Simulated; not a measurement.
**TaGa3: a short molecular-dynamics run**

What does TaGa3 do over 20 steps of 0.5 fs under a Langevin thermostat and barostat at 300 K and 0 GPa? The cell is an element-swapped structure of 4 atoms, taken as it stands, without a relaxation.

Method: DFT PBE, plane waves, PAW, scalar-relativistic, no spin polarisation.

## Step 1: The starting structure

The cell holds 4 atoms (Ga3Ta): a = 4.113 Å, b = 4.113 Å, c = 4.113 Å, α = 90.00°, β = 90.00°, γ = 90.00°.

As a file:

```xyz
4
Lattice="4.1134 0.0000 0.0000 0.0000 4.1134 0.0000 0.0000 0.0000 4.1134" Properties=species:S:1:pos:R:3 pbc="T T T"
Ta    0.0000    0.0000    0.0000
Ga    0.0000    2.0567    2.0567
Ga    2.0567    0.0000    2.0567
Ga    2.0567    2.0567    0.0000
```

## Step 2: The run

File input.yaml:

```yaml
crystal:
  lattice:
    - [4.11342, 0.0, 0.0]
    - [0.0, 4.11342, 0.0]
    - [0.0, 0.0, 4.11342]
  atoms:
    - { symbol: Ta, position: [0.0, 0.0, 0.0] }
    - { symbol: Ga, position: [0.0, 0.5, 0.5] }
    - { symbol: Ga, position: [0.5, 0.0, 0.5] }
    - { symbol: Ga, position: [0.5, 0.5, 0.0] }
kpoints:
  mp_grid: { grid: [4, 4, 4] }
magnetization:
  spin_polarized: false
scf:
  occupations: { method: cold, width: 0.025 }
hamiltonian:
  pseudopotentials: { kind: paw }
  xc: pbe
basis:
  ecutwfc: 420
md:
  timestep: 0.5
  n_steps: 20
  ensemble: npt_langevin
  temperature: 300.0
  initial_velocities: maxwell_boltzmann
  seed: 107238
  pressure: 0.0
```

Run with:

```
> dft run input.yaml --threads 2 --pin off --max-ram 2560MiB --backend cpu --events-out ev --progress --plain --runs-dir out
```

The log of the run (excerpt; [...] marks lines left out):

```text
Warning: md: disabling space-group detection — thermal motion breaks the input geometry's symmetry, so no spatial operation reduces the k-mesh or symmetrises the density; time reversal is kept, so that k and −k are solved as one point where they differ and the mesh holds both, and exact [...]
Warning: RAYON_NUM_THREADS=2 ignored (pool sized by the plan → 2); use --threads N
[...]
Pseudopotentials: kind: paw
Pseudopotential: Ta, paw, valence charge 13, recommended cutoff 420 eV (normal), Ta.paw
Pseudopotential: Ga, paw, valence charge 13, recommended cutoff 420 eV (normal), Ga.paw
Functional definition: PBE
[...]
Crystal: 4 atoms, lattice volume = 69.600 Å³
Basis set: ecut = 420 eV (smoothed over ±3.0 %; plane waves to 437.0 eV, density to 1747.9 eV), 1419 PW (Γ), exchange–correlation on 60×60×60 points (8 copies of the dense FFT grid, shifted against one another)
Bands: 32, of which v1, the nominal top of the filled ones, is band 26 counted from 1 (25 counted from 0)
Symmetry: 1 space group operations
k-points: 36 of 64 (time reversal used)
[...]
SCF iter   1: F=—  HF=-21281.224622 eV  |F-HF|=—  |Δ(HF+E_count)|=         —  Δρ=4.36e-3  dr2=2.87e-2  ethr=1.77e-3  ⟨swp⟩=6.0  Hψ=5486  notcnv=0  defer=1
[...]
md step     0: t =     0.00 fs  T =   225.0 K  F+E_penalty+E_count = -21281.21988468 eV  E_kin = 0.116334 eV  conserved = -21281.21323462 eV  P_inst = -6.0738 GPa  V = 69.6000 Å³  selection 1  (7 SCF iters)
[...]
md step     2: t =     1.00 fs  T =   218.3 K  F+E_penalty+E_count = -21281.22075704 eV  E_kin = 0.112849 eV  conserved = -21281.21323475 eV  P_inst = -6.0493 GPa  V = 69.5765 Å³  selection 1  (5 SCF iters)
[...]
md step     4: t =     2.00 fs  T =   204.1 K  F+E_penalty+E_count = -21281.22291872 eV  E_kin = 0.105524 eV  conserved = -21281.21323640 eV  P_inst = -5.9851 GPa  V = 69.5177 Å³  selection 1  (5 SCF iters)
[...]
md step     6: t =     3.00 fs  T =   189.8 K  F+E_penalty+E_count = -21281.22858728 eV  E_kin = 0.098114 eV  conserved = -21281.21324300 eV  P_inst = -5.7968 GPa  V = 69.3630 Å³  selection 1  (3 SCF iters)
[...]
md step     7: t =     3.50 fs  T =   180.8 K  F+E_penalty+E_count = -21281.23224101 eV  E_kin = 0.093473 eV  conserved = -21281.21324710 eV  P_inst = -5.6699 GPa  V = 69.2604 Å³  selection 1  (4 SCF iters)
[...]
md step     8: t =     4.00 fs  T =   201.6 K  F+E_penalty+E_count = -21281.23632730 eV  E_kin = 0.104231 eV  conserved = -21281.21325097 eV  P_inst = -5.4976 GPa  V = 69.1427 Å³  selection 1  (3 SCF iters)
[...]
SCF iter   1: F=—  HF=-21281.240344 eV  |F-HF|=—  |Δ(HF+E_count)|=         —  Δρ=1.35e-5  dr2=1.83e-7  ethr=1.73e-9  ⟨swp⟩=3.3  Hψ=3501  notcnv=0  defer=44
```

## Step 3: The output, continued

Output, continued (excerpt; [...] marks lines left out):

```text
[...]
SCF iter   2: F=—  HF=-21281.240343 eV  |F-HF|=—  |Δ(HF+E_count)|=   3.36e-8  S|Δr|=    0.00e0  Δρ=6.88e-6  dr2=3.88e-8  ethr=3.52e-10  ⟨swp⟩=1.1  Hψ=1442  notcnv=0  defer=44
[...]
md step     9: t =     4.50 fs  T =   211.1 K  F+E_penalty+E_count = -21281.24034347 eV  E_kin = 0.109145 eV  conserved = -21281.21324915 eV  P_inst = -5.3297 GPa  V = 69.0230 Å³  selection 1  (3 SCF iters)
[...]
md step    12: t =     6.00 fs  T =   193.0 K  F+E_penalty+E_count = -21281.25272441 eV  E_kin = 0.099769 eV  conserved = -21281.21325873 eV  P_inst = -4.8005 GPa  V = 68.6272 Å³  selection 1  (3 SCF iters)
[...]
md step    15: t =     7.50 fs  T =   146.2 K  F+E_penalty+E_count = -21281.26708320 eV  E_kin = 0.075575 eV  conserved = -21281.21327275 eV  P_inst = -4.0914 GPa  V = 68.1051 Å³  selection 1  (3 SCF iters)
[...]
Fermi energy:    14.414266 eV
[...]
--- Forces (eV/Å), atoms counted from 1 ---
  atom   1  Ta     0.00311973     0.00474201    -0.00439341
  atom   2  Ga    -0.10002152    -0.01620859    -0.06142110
  atom   3  Ga     0.02948830    -0.05073473    -0.02016821
  atom   4  Ga     0.06741358     0.06220159     0.08598246
[...]
--- Stress (GPa, compression-positive) ---
       -2.809243      -0.001003       0.009938
       -0.001003      -2.739238      -0.000937
        0.009938      -0.000937      -2.633438
  P = ⅓ Tr σ = -2.7273 GPa (-27.273 kbar)
--- MD trajectory: 20 steps, t = 0.0 → 10.0 fs ---
  final state: T = 107.3 K   F+E_penalty+E_count = -21281.28698967 eV   E_kin = 0.055470 eV
  conserved energy: peak-to-peak 4.992e-5 eV (1.248e-5 eV/atom) over 10.0 fs
  cell: V = 67.1346 Å³ at the end; means of 21 rows, the approach among them: V = 68.7099 Å³, P_inst = -4.8816 GPa
  mean static stress (GPa): xx -5.0658  yy -5.0325  zz -4.9927  yz 0.0020  xz 0.0045  xy 0.0000
  the result is of one more SCF, on plane waves selected at the last cell: its energy does not rank with the rows'
```

Run time: 98 s. Hardware: 2 threads of Arm Neoverse N1, shared host; peak memory 0.4 GiB.

## Step 4: What the atoms did

One step in 2; energies are changes from step 0; msd is the mean square displacement from the start, the centre of mass held:

| time (fs) | T (K) | potential energy change (meV/atom) | conserved energy change (meV/atom) | volume (Å³/atom) | pressure (GPa) | msd Ga (Å²) | msd Ta (Å²) |
| --- | --- | --- | --- | --- | --- | --- | --- |
| 0.0 | 225 | 0.0 | 0.00 | 17.40 | -6.1 | 0.000 | 0.000 |
| 1.0 | 218 | -0.2 | 0.00 | 17.39 | -6.0 | 0.000 | 0.000 |
| 2.0 | 204 | -0.8 | 0.00 | 17.38 | -6.0 | 0.000 | 0.000 |
| 3.0 | 190 | -2.2 | 0.00 | 17.34 | -5.8 | 0.000 | 0.000 |
| 4.0 | 202 | -4.1 | 0.00 | 17.29 | -5.5 | 0.000 | 0.000 |
| 5.0 | 214 | -6.1 | 0.00 | 17.22 | -5.2 | 0.000 | 0.000 |
| 6.0 | 193 | -8.2 | -0.01 | 17.16 | -4.8 | 0.000 | 0.000 |
| 7.0 | 176 | -10.6 | -0.01 | 17.07 | -4.3 | 0.000 | 0.000 |
| 8.0 | 168 | -12.9 | -0.01 | 16.98 | -3.8 | 0.000 | 0.000 |
| 9.0 | 144 | -15.0 | -0.01 | 16.88 | -3.2 | 0.001 | 0.000 |
| 10.0 | 107 | -16.8 | -0.01 | 16.78 | -2.6 | 0.001 | 0.000 |

time (fs), T (K) and a bar:
```
      0.0        225 ##############################
      0.5        225 ##############################
      1.0        218 ############################
      1.5        198 #######################
      2.0        204 #########################
      2.5        199 #######################
      3.0        190 #####################
      3.5        181 ###################
      4.0        202 ########################
      4.5        211 ##########################
      5.0        214 ###########################
      5.5        216 ############################
      6.0        193 ######################
      6.5        187 ####################
      7.0        176 #################
      7.5        146 ##########
      8.0        168 ###############
      8.5        169 ################
      9.0        144 #########
      9.5        120 ###
     10.0        107
```

## Step 5: Frames from the trajectory

Positions (Å) and forces (eV/Å):

```xyz
4
Lattice="4.113 0.000 0.000 0.000 4.113 0.000 0.000 0.000 4.113" Properties=species:S:1:pos:R:3:forces:R:3 pbc="T T T" time_fs=1.0 T=218 dE=-0.0009
Ta    0.000   -0.002    0.001    0.000   -0.001    0.000
Ga    0.002    2.059    2.058   -0.007   -0.002   -0.007
Ga    2.057    0.002    2.056    0.001   -0.005   -0.004
Ga    2.055    2.055   -0.003    0.006    0.008    0.012
4
Lattice="4.110 0.000 0.000 0.000 4.110 0.000 0.000 0.000 4.110" Properties=species:S:1:pos:R:3:forces:R:3 pbc="T T T" time_fs=2.5 T=199 dE=-0.0055
Ta   -0.001   -0.004    0.002    0.001   -0.003   -0.001
Ga    0.004    2.061    2.058   -0.019   -0.005   -0.018
Ga    2.056    0.004    2.055    0.004   -0.010   -0.009
Ga    2.052    2.053   -0.007    0.014    0.017    0.028
4
Lattice="4.104 0.000 0.000 0.000 4.104 0.000 0.000 0.000 4.104" Properties=species:S:1:pos:R:3:forces:R:3 pbc="T T T" time_fs=4.0 T=202 dE=-0.0164
Ta   -0.002   -0.006    0.003    0.001   -0.004   -0.001
Ga    0.007    2.061    2.057   -0.033   -0.008   -0.028
Ga    2.053    0.007    2.051    0.009   -0.015   -0.014
Ga    2.048    2.049   -0.010    0.023    0.027    0.043
4
Lattice="4.100 0.000 0.000 0.000 4.100 0.000 0.000 0.000 4.100" Properties=species:S:1:pos:R:3:forces:R:3 pbc="T T T" time_fs=5.0 T=214 dE=-0.0245
Ta   -0.002   -0.007    0.004    0.001   -0.004   -0.001
Ga    0.010    2.061    2.055   -0.044   -0.010   -0.035
Ga    2.051    0.009    2.049    0.013   -0.020   -0.016
Ga    2.045    2.046   -0.012    0.030    0.034    0.052
4
Lattice="4.094 0.000 0.000 0.000 4.094 0.000 0.000 0.000 4.094" Properties=species:S:1:pos:R:3:forces:R:3 pbc="T T T" time_fs=6.0 T=193 dE=-0.0328
Ta   -0.002   -0.009    0.005    0.002   -0.004   -0.001
Ga    0.013    2.060    2.053   -0.055   -0.011   -0.042
Ga    2.048    0.010    2.045    0.016   -0.025   -0.019
Ga    2.041    2.042   -0.015    0.037    0.040    0.062
4
Lattice="4.084 0.000 0.000 0.000 4.084 0.000 0.000 0.000 4.084" Properties=species:S:1:pos:R:3:forces:R:3 pbc="T T T" time_fs=7.5 T=146 dE=-0.0472
Ta   -0.003   -0.011    0.006    0.002   -0.002   -0.002
Ga    0.017    2.057    2.049   -0.071   -0.013   -0.050
Ga    2.044    0.013    2.039    0.022   -0.033   -0.020
Ga    2.036    2.036   -0.017    0.047    0.048    0.072
4
Lattice="4.072 0.000 0.000 0.000 4.072 0.000 0.000 0.000 4.072" Properties=species:S:1:pos:R:3:forces:R:3 pbc="T T T" time_fs=9.0 T=144 dE=-0.0599
Ta   -0.003   -0.013    0.007    0.003    0.002   -0.003
Ga    0.021    2.053    2.044   -0.089   -0.015   -0.057
Ga    2.039    0.016    2.032    0.027   -0.044   -0.021
Ga    2.029    2.030   -0.019    0.059    0.058    0.081
4
Lattice="4.064 0.000 0.000 0.000 4.064 0.000 0.000 0.000 4.064" Properties=species:S:1:pos:R:3:forces:R:3 pbc="T T T" time_fs=10.0 T=107 dE=-0.0671
Ta   -0.003   -0.014    0.008    0.003    0.005   -0.004
Ga    0.024    2.050    2.040   -0.100   -0.016   -0.061
Ga    2.036    0.018    2.028    0.029   -0.051   -0.020
Ga    2.025    2.026   -0.020    0.067    0.062    0.086
```

## Step 6: Outcome

| quantity | value |
| --- | --- |
| length | 20 steps of 0.5 fs |
| temperature, first and last step | 225 and 107 K |
| temperature, second half | mean 167 K, from 107 to 216 K |
| potential energy, second half | -12 meV/atom from the start |
| largest change of the conserved energy | 0.01 meV/atom |
| volume, first and last step | 17.40 and 16.78 Å³/atom |
| mean square displacement, second half | Ga 0.000, Ta 0.000 Å² |

Against a set 300 K the second half averages 167 K, going from 214 to 107 K over that half. The conserved energy strays from its start by at most 0.01 meV/atom, under 0.1 % of the mean kinetic energy, which is good for a step of 0.5 fs. The farthest move is 0.03 Å, against a mean nearest distance of 2.9 Å at the start: no atom has changed site so far. The volume changes by -3.5 % from first to last step, and is still moving at the end, so it is no equilibrium value. Settings off the usual here: scf.occupations.method, scf.occupations.width. 10 fs on 4 atoms is far too short and small for converged averages.
